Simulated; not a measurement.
Structure: an ordered 4-atom cell of AlGaP2 on the zincblende lattice (R3m), at its r2SCAN minimum. Space group R3m (No. 160), trigonal; a = 3.865 Å, c = 18.934 Å in the conventional setting, 20.41 Å³ an atom. Al is surrounded by 4 P at 2.37 Å; Ga is surrounded by 4 P at 2.37 Å; P is surrounded by 3 Al at 2.37 Å and 1 Ga at 2.37 Å; P is surrounded by 3 Ga at 2.37 Å and 1 Al at 2.37 Å.

```
CELL_PARAMETERS angstrom
1.93255 1.11576 6.31133
-1.93255 1.11576 6.31133
0.00000 -2.23151 6.31133
ATOMIC_POSITIONS crystal
Al 0.00019 0.00019 0.00019
Ga 0.49989 0.49989 0.49989
P 0.37490 0.37490 0.37490
P 0.87502 0.87502 0.87502
```

3 runs of the program on this cell differ in the functional (and in the settings that go with it). Levels are in eV from each run's valence top; v1 is the last filled band, c1 the first empty one.

Run A, mean stress +0.3 GPa (compression positive):

| point | v4 | v3 | v2 | v1 | c1 | c2 |
| --- | --- | --- | --- | --- | --- | --- |
| Γ | -1.06 | -0.02 | 0.00 | 0.00 | 2.74 | 3.79 |
| T | -0.79 | -0.79 | -0.43 | -0.43 | 3.26 | 3.91 |
| H₂ | -3.85 | -3.76 | -2.06 | -2.04 | 3.44 | 3.90 |

Run B, mean stress 0.0 GPa (compression positive):

| point | v4 | v3 | v2 | v1 | c1 | c2 |
| --- | --- | --- | --- | --- | --- | --- |
| Γ | -1.01 | -0.02 | 0.00 | 0.00 | 2.29 | 3.51 |
| T | -0.75 | -0.75 | -0.42 | -0.42 | 2.77 | 3.54 |
| H₂ | -3.65 | -3.56 | -1.98 | -1.94 | 2.97 | 3.49 |

Run C, mean stress +0.1 GPa (compression positive):

| point | v4 | v3 | v2 | v1 | c1 | c2 |
| --- | --- | --- | --- | --- | --- | --- |
| Γ | -1.08 | -0.02 | 0.00 | 0.00 | 3.40 | 4.46 |
| T | -0.80 | -0.80 | -0.44 | -0.44 | 3.92 | 4.59 |
| H₂ | -3.92 | -3.83 | -2.09 | -2.07 | 4.11 | 4.59 |

**Question.** Match the runs to r2SCAN, HSE06, PBE0.

**Answer.** A is HSE06, B is r2SCAN, C is PBE0. In order of the gap: r2SCAN 1.88, HSE06 2.26, PBE0 2.92 eV.

No spin polarisation and no zero-point or thermal motion; the cell was built from a prototype and may be hypothetical.

The program warns that its thresholds are loose for a hybrid's stress.

Wall times with 4 atoms in the input: PBE band structure, 17 s; r2SCAN single point, 31 s; PBE relaxation, 78 s; r2SCAN relaxation, 78 s; PBE0 single point, 8.5 min; HSE06 single point, 8.6 min. They ran on 2 threads of Arm Neoverse N1. Launch command: `dft run input.yaml --threads 2 --pin off --max-ram 2211MiB --backend cpu --events-out ev --progress --plain --runs-dir out`. Each time covers all that its run computed. The hosts were shared, so the times are rough. The program was a development build.
